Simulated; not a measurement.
Computed with DFT PBE, scalar-relativistic, plane waves, PAW. All cells share a 420 eV cutoff and Γ-centred k meshes spaced about 0.3 Å⁻¹ or finer (0.25 for metals, 2π included). No spin polarisation.

Relaxed forms of BaZr2O5:

Cell 1.

```
CELL_PARAMETERS angstrom
3.97506 0.00000 0.00000
0.00000 3.97506 0.00000
0.00000 0.00000 8.96221
ATOMIC_POSITIONS crystal
Ba 0.00000 0.00000 0.00000
Zr 0.50000 0.50000 0.28145
Zr 0.50000 0.50000 0.71855
O 0.00000 0.50000 0.20579
O 0.50000 0.00000 0.20579
O 0.00000 0.50000 0.79421
O 0.50000 0.00000 0.79421
O 0.50000 0.50000 0.50000
```

Cell 2.

```
CELL_PARAMETERS angstrom
1.92363 -6.06005 0.00000
1.92363 6.06005 0.00000
0.00000 0.00000 11.73818
ATOMIC_POSITIONS crystal
Ba 0.19534 0.80466 0.25000
Ba 0.80466 0.19534 0.75000
Zr 0.88789 0.11212 0.07221
Zr 0.88789 0.11212 0.42779
Zr 0.11212 0.88789 0.92779
Zr 0.11212 0.88789 0.57221
O 0.04821 0.95179 0.09700
O 0.04821 0.95179 0.40300
O 0.32533 0.67467 0.44131
O 0.32533 0.67467 0.05869
O 0.95179 0.04821 0.90300
O 0.95179 0.04821 0.59700
O 0.67467 0.32533 0.94131
O 0.67467 0.32533 0.55869
O 0.16137 0.83863 0.75000
O 0.83863 0.16137 0.25000
```

Cell 3.

```
CELL_PARAMETERS angstrom
-2.07978 2.07978 13.56358
2.07978 -2.07978 13.56358
2.07978 2.07978 -13.56358
ATOMIC_POSITIONS crystal
Ba 0.25000 0.75000 0.50000
Ba 0.50000 0.50000 0.00000
Zr 0.92202 0.92202 0.00000
Zr 0.07798 0.07798 0.00000
Zr 0.82798 0.32798 0.50000
Zr 0.67202 0.17202 0.50000
O 0.00000 0.00000 0.00000
O 0.06726 0.56726 0.50000
O 0.43274 0.93274 0.50000
O 0.90920 0.40920 0.50000
O 0.59080 0.09080 0.50000
O 0.75000 0.25000 0.50000
O 0.68274 0.68274 0.00000
O 0.31726 0.31726 0.00000
O 0.84080 0.84080 0.00000
O 0.15920 0.15920 0.00000
```

Cell 4.

```
CELL_PARAMETERS angstrom
2.10886 -6.72876 0.00000
2.10886 6.72876 0.00000
0.00000 0.00000 4.12713
ATOMIC_POSITIONS crystal
Ba 0.50000 0.50000 0.50000
Zr 0.15711 0.84289 0.00000
Zr 0.84289 0.15711 0.00000
O 0.00000 0.00000 0.00000
O 0.13820 0.86180 0.50000
O 0.86180 0.13820 0.50000
O 0.67888 0.32111 0.00000
O 0.32111 0.67888 0.00000
```

Their energies and Kohn–Sham gaps, in order of energy:

| row | ΔE (meV/atom) | gap on mesh (eV) |
| --- | --- | --- |
| a | 0 | 3.13 |
| b | 15 | 2.80 |
| c | 83 | 1.68 |
| d | 93 | 4.06 |

Question: Which row belongs to which cell?

Answer: Row a is cell 3, row b is cell 4, row c is cell 1, row d is cell 2. Counting O atoms around Ba and Zr (those within 1.25 times the shortest such distance or 1.15 times the sum of covalent radii, 1.27 where that leaves under three; a plus sign parts nearer from farther groups): cell 1 (P4/mmm, 17.7 Å³/atom) has Ba 8, Zr 5; cell 2 (Cmcm, 17.1 Å³/atom) has Ba 6, Zr 5; cell 3 (I4_1/amd, 14.7 Å³/atom) has Ba 8+4, Zr 6; cell 4 (Cmmm, 14.6 Å³/atom) has Ba 12, Zr 6.

Gaps are read on each cell's k mesh and can be smaller between its points; Kohn–Sham gaps at this level usually fall short of measured ones. With atoms moved at random, cell 1 and cell 4 came back. Cell 2 and cell 3 had no clear such test and can be saddle points.

Run times: 4 of the runs behind this (PBE cell relaxation; inputs of 8 to 16 atoms) took 90 s to 19 min of wall time each, on one thread of Arm Neoverse V2. Launch command: `dft run input.yaml --threads 1 --pin off --max-ram 2560MiB --backend cpu --events-out ev --progress --plain --runs-dir out`. The hosts were shared with other jobs. The program was a development build.
